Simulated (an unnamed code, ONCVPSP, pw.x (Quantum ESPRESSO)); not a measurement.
Equation-of-state test of one ONCV potential (silicon (Si))

```
Element                 : silicon (Si)
Generator               : ONCVPSP 4.0.1.1 (patched build)
Type                    : optimised norm-conserving Vanderbilt (ONCV)
Functional              : LDA (Perdew-Wang 92)
Relativity              : scalar-relativistic
Frozen core             : [Ne]
Valence charge          : 4
Reference configuration : 3s1 3p3
Partial waves           : 3s: rc 1.90 bohr, ncon 4, nbas 7, qcut 3.3 1/bohr, 3 projectors, debl 3.9 Ha; 3p: rc 2.20 bohr, ncon 4, nbas 8, qcut 3.6 1/bohr, 3 projectors, debl 3.1 Ha; d scattering state at 0.12 Ha: rc 2.35 bohr, ncon 3, nbas 6, qcut 4.6 1/bohr, 3 projectors, debl 0.9 Ha
Local potential         : polynomial inside 1.25 bohr (lpopt 2, dvloc0 0 Ha)
Core correction         : polynomial model core, fcfact 0.6
```

Atomic tests: cutoffs needed: 14 Ha and 31 Ha (the cutoffs (Ha) at which the residual kinetic energy of the hardest occupied pseudo-wave falls to 1 and 0.1 mHa per electron) The cutoffs count occupied waves only; projector 3 of the s channel, the hardest unoccupied one, needs 42 Ha at the loose tolerance.; ghost test: no bound ghost flagged; GHOST(+) flagged for d at 537.0 eV; largest excitation error: +9.4 meV (all-electron minus pseudo) for 3s2 3p0, out of 4 test configurations.

Crystal test: diamond Si in pw.x 7.5, no spin, 9³ k-points, Fermi–Dirac smearing 0.01 Ry, cutoffs 75/300 Ry. The lattice is a test structure that the element need not adopt, and mesh and smearing are coarse.

pw.x input:

```
&control
  calculation='scf', prefix='x', pseudo_dir='./', outdir='./tmp', tstress=.true., disk_io='low'
/
&system
  ibrav=0, nat=2, ntyp=1, ecutwfc=75, ecutrho=300, nbnd=11,
  occupations='smearing', smearing='fd', degauss=0.01
/
&electrons
  conv_thr=1e-09, mixing_beta=0.4, electron_maxstep=70
/
ATOMIC_SPECIES
Si 1.0 Si.UPF
CELL_PARAMETERS angstrom
  0.00000000 2.70050288 2.70050288
  2.70050288 0.00000000 2.70050288
  2.70050288 2.70050288 0.00000000
ATOMIC_POSITIONS crystal
Si 0.0000 0.0000 0.0000
Si 0.2500 0.2500 0.2500
K_POINTS automatic
9 9 9 0 0 0
```

```bash
pw.x < Si.scf.in > Si.scf.out
```

How does the run end?

It converges; the pressure is -0.45 GPa against -0.03 GPa from all-electron LAPW. The largest radius (2.35 bohr) exceeds half the bond length (2.21 bohr), so the spheres overlap, which is one possible source of error among others. The log shows:

```
     lattice parameter (alat)  =       7.2170  a.u.
     unit-cell volume          =     265.8034 (a.u.)^3
     number of electrons       =         8.00
     number of Kohn-Sham states=           11
     kinetic-energy cutoff     =      75.0000  Ry
     charge density cutoff     =     300.0000  Ry
     scf convergence threshold =      1.0E-09
     Exchange-correlation= SLA  PW   NOGX NOGC
     number of k points=    35  Fermi-Dirac smearing, width (Ry)=  0.0100
     iteration #  1     ecut=    75.00 Ry     beta= 0.40
     total energy              =     -21.63402243 Ry
     estimated scf accuracy    <       0.11421189 Ry
     iteration #  2     ecut=    75.00 Ry     beta= 0.40
     total energy              =     -21.62604253 Ry
     estimated scf accuracy    <       0.02610029 Ry
     iteration #  3     ecut=    75.00 Ry     beta= 0.40
     total energy              =     -21.62876615 Ry
     estimated scf accuracy    <       0.00025204 Ry
     iteration #  4     ecut=    75.00 Ry     beta= 0.40
     total energy              =     -21.62881816 Ry
     estimated scf accuracy    <       0.00003600 Ry
     iteration #  5     ecut=    75.00 Ry     beta= 0.40
     total energy              =     -21.62882073 Ry
     estimated scf accuracy    <       0.00000058 Ry
     iteration #  6     ecut=    75.00 Ry     beta= 0.40
     total energy              =     -21.62882086 Ry
     estimated scf accuracy    <          5.6E-09 Ry
     iteration #  7     ecut=    75.00 Ry     beta= 0.40
     the Fermi energy is     6.4019 ev
!    total energy              =     -21.62882086 Ry
     estimated scf accuracy    <          7.0E-11 Ry
     smearing contrib. (-TS)   =      -0.00037348 Ry
     The total energy is F=E-TS. E is the sum of the following terms:
     one-electron contribution =       5.17213648 Ry
     hartree contribution      =       1.08085293 Ry
     xc contribution           =     -10.99231122 Ry
     ewald contribution        =     -16.88912557 Ry
     convergence has been achieved in   7 iterations
          total   stress  (Ry/bohr**3)                   (kbar)     P=       -4.54
```

Run time: one of the runs behind this, made with ONCVPSP, took 5.6 s of wall time on one thread of Arm Neoverse N1. Command: `oncvpsp.x < Si.dat > Si.out`. The machine was shared with other jobs.
